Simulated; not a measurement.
The calculation used DFT PBE, scalar-relativistic, plane waves, PAW. All cells share a 420 eV cutoff and Γ-centred k meshes spaced at most about 0.3 Å⁻¹ (about 0.25 or finer for metals, 2π included). No spin polarisation.

These are static total energies at zero pressure.

Problem. Order these relaxed structures of LiBe₂ by energy, lowest first, with the energy over the lowest of them.
A.

```
CELL_PARAMETERS angstrom
3.84391 0.00000 0.00000
-1.92196 3.32893 0.00000
0.00000 0.00000 2.19863
ATOMIC_POSITIONS crystal
Li 0.00000 0.00000 0.00000
Be 0.66667 0.33333 0.70984
Be 0.33333 0.66667 0.29016
```

B.

```
CELL_PARAMETERS angstrom
3.85567 0.00000 0.00000
-1.92783 3.33911 0.00000
0.00000 0.00000 2.18754
ATOMIC_POSITIONS crystal
Li 0.66667 0.33333 0.50000
Be 0.00000 0.00000 0.00000
Be 0.33333 0.66667 0.50000
```

C.

```
CELL_PARAMETERS angstrom
-2.18338 2.18338 2.09429
2.18338 -2.18338 2.09429
2.18338 2.18338 -2.09429
ATOMIC_POSITIONS crystal
Li 0.00000 0.00000 0.00000
Be 0.75000 0.25000 0.50000
Be 0.25000 0.75000 0.50000
```

Solution. A (0 meV/atom), B (11 meV/atom), C (670 meV/atom). Forms: A P-3m1; B P-6m2; C I4/mmm. Counting all near atoms (those within 1.25 times the shortest distance at each site; a plus sign parts nearer from farther groups; a slash parts the counts of unlike sites): A has Li 8+6, Be 14; B has Li 5+6, Be 5+6/2+12; C has Li 8, Be 2+4. All come from invented guesses. Shaken at random and relaxed again, A came back. The lowest form computed isn't among them: it has the cubic Laves (C15) type, space group Fd-3m (No. 227), 10.1 Å³/atom and lies 38 meV/atom below the best shown. Even the lowest of the cells shown lies +0.13 eV/atom against the elements.

For metals, differences of a few meV/atom aren't resolved. Cells without such a test can be saddle points. Some structure types and database cells were kept out of the candidates from the start, so a known form may be missing.
